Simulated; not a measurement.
A trial cell of Li₂RuBr₃, before relaxation:

```cif
data_structure
_symmetry_space_group_name_H-M 'P 1'
_symmetry_Int_Tables_number 1
_cell_length_a 4.3172
_cell_length_b 4.3172
_cell_length_c 7.2332
_cell_angle_alpha 90.000
_cell_angle_beta 90.000
_cell_angle_gamma 120.000
_cell_volume 116.75
loop_
_atom_site_label
_atom_site_type_symbol
_atom_site_fract_x
_atom_site_fract_y
_atom_site_fract_z
_atom_site_occupancy
Li1 Li 0.66667 0.33333 0.70070 1
Li2 Li 0.33333 0.66667 0.29930 1
Ru1 Ru 0.00000 0.00000 0.00000 1
Br1 Br 0.66667 0.33333 0.34622 1
Br2 Br 0.33333 0.66667 0.65378 1
Br3 Br 0.00000 0.00000 0.50000 1
```

Computed with DFT PBE, scalar-relativistic, plane waves, PAW. Cutoff 420 eV, Gaussian smearing, Γ-centred meshes. Cell and atoms relax first on a coarse mesh, the cell is then made exact in the group found at 0.06 to 0.08 Å, and last on a converged mesh; the steps can't lower the symmetry of their start. Collinear spin, starting moments Ru 1.0 μB.

A guess keeps its type if space group and coordination stay and the shape of the cell changes little (axis ratios within about 15 %, angles within 6°); the volume may change.

Problem. Will the relaxed cell still be of the starting type?

Solution. It doesn't keep its type. The symmetry stays P-3m1 (No. 164). The volume per atom grows by 7.7 %, from 19.5 to 21.0 Å³. The shortest distance goes from 2.52 Å (Li–Br) to 2.72 Å (Li–Br). The ratio c/a of the conventional cell changes by a factor of 1.56. Counting neighbours within 15 % of an atom's shortest distance, the start has Br 7/12, Li 7, Ru 14 and the end Br 6, Li 6, Ru 6. In detail, at the end Li is surrounded by 6 Br at 2.72–2.74 Å; around Ru lie 6 Br at 2.82 Å; around Br on a site of symmetry 3m lie 3 Li at 2.74 Å and 3 Ru at 2.82 Å; 1 more site not described.

```cif
data_structure
_symmetry_space_group_name_H-M 'P 1'
_symmetry_Int_Tables_number 1
_cell_length_a 3.8145
_cell_length_b 3.8145
_cell_length_c 9.9773
_cell_angle_alpha 90.000
_cell_angle_beta 90.000
_cell_angle_gamma 120.000
_cell_volume 125.73
loop_
_atom_site_label
_atom_site_type_symbol
_atom_site_fract_x
_atom_site_fract_y
_atom_site_fract_z
_atom_site_occupancy
Li1 Li 0.66667 0.33333 0.66022 1
Li2 Li 0.33333 0.66667 0.33978 1
Ru1 Ru 0.00000 0.00000 0.00000 1
Br1 Br 0.66667 0.33333 0.17663 1
Br2 Br 0.33333 0.66667 0.82337 1
Br3 Br 0.00000 0.00000 0.50000 1
```

The last run used collinear spin, a 12×12×4 mesh (in the run's order of axes) for its 6-atom cell and Gaussian smearing of 0.10 eV. The magnetic state reached may not be the lowest. A structure relaxed within its symmetry needn't be a true minimum. Another cell of the same search, in I4/mmm, lies 23 meV/atom lower, so this cell isn't the stable form at this level.

In counts of neighbours, a slash parts the counts of unlike sites.

Run times: 3 of the runs behind this (PBE cell relaxation; inputs of 6 atoms) took 2.5 to 11 min of wall time each, on one thread of Arm Neoverse N1. Launch command: `dft run input.yaml --threads 1 --pin off --max-ram 2560MiB --backend cpu --events-out ev --progress --plain --runs-dir out`. The hosts were shared, so the times are rough. The program was a development build.
